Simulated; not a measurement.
# LiTaO3: Core-electron binding energies

Cell: an entry of the Crystallography Open Database (COD), ions relaxed with PBE at fixed cell, repeated to a supercell; a hole's nearest image is 7.5 Å away.

Space group R3c:H (No. 161); a = 5.1540, c = 13.7830 Å, γ = 120.00°.

| site | Wyckoff | site symmetry | x | y | z |
| --- | --- | --- | --- | --- | --- |
| Li1 | 6a | 3. | 0.0000 | 0.0000 | 0.2824 |
| Ta9 | 6a | 3. | 0.0000 | 0.0000 | 0.0004 |
| O17 | 18b | 1 | 0.7121 | 0.6773 | 0.4028 |

One atom of each set is listed; the run and its k-mesh use a cell of 40 atoms with edges of 7.52, 7.52, 7.52 Å.

Computed with an electronic-structure code: DFT, PBE, plane waves and PAW, scalar-relativistic, 420 eV cutoff, Γ-centred 3×3×3 k-points, fixed occupations.

Each value is a total-energy difference between the cell with one core hole and the ground state (ΔSCF), counted from the top of the valence band. The cell with the hole is spin-polarised, as the shell with the hole is left with one unpaired spin. The periodic images are corrected with the calculated ε∞ = 5.00, 5.00, 5.06.

(1) What binding energies does the calculation give for Ta 4f, O 1s?

The program doubts some values: a dataset with a hole scatters outside its bounds, by up to a tenth of an eV or more; the potential far from the hole hasn't levelled off. Absolute PBE values can be off by an eV or more, and the 3d and 4f lines of heavy atoms by several eV. Multiplets, satellites and widths aren't calculated.

Hardware: 1 thread of AMD EPYC 9R45 96-Core Processor (Zen 5) (x86_64; 48 cores open to the job, memory cap 3.0 GiB, no GPU), a shared host with a load of 0.7 a core. Wall time 4 min, CPU time 3.9 min, peak memory 2 GiB.

Answers

(1) 

```tsv
line	atom	first shell	E_B (eV)	j = l + ½ / j = l − ½ (eV)
Ta 4f	9	6 O at 1.92–2.08 Å	24.0	23.2 / 25.1
O 1s	17	2 Ta at 1.92–2.08 Å, 2 Li at 2.03–2.29 Å; also 1 Li at 3.29 Å	527.1	–
```

For p, d and f shells E_B is the weighted mean of the two lines, whose splitting comes from the free atom's Dirac orbitals.
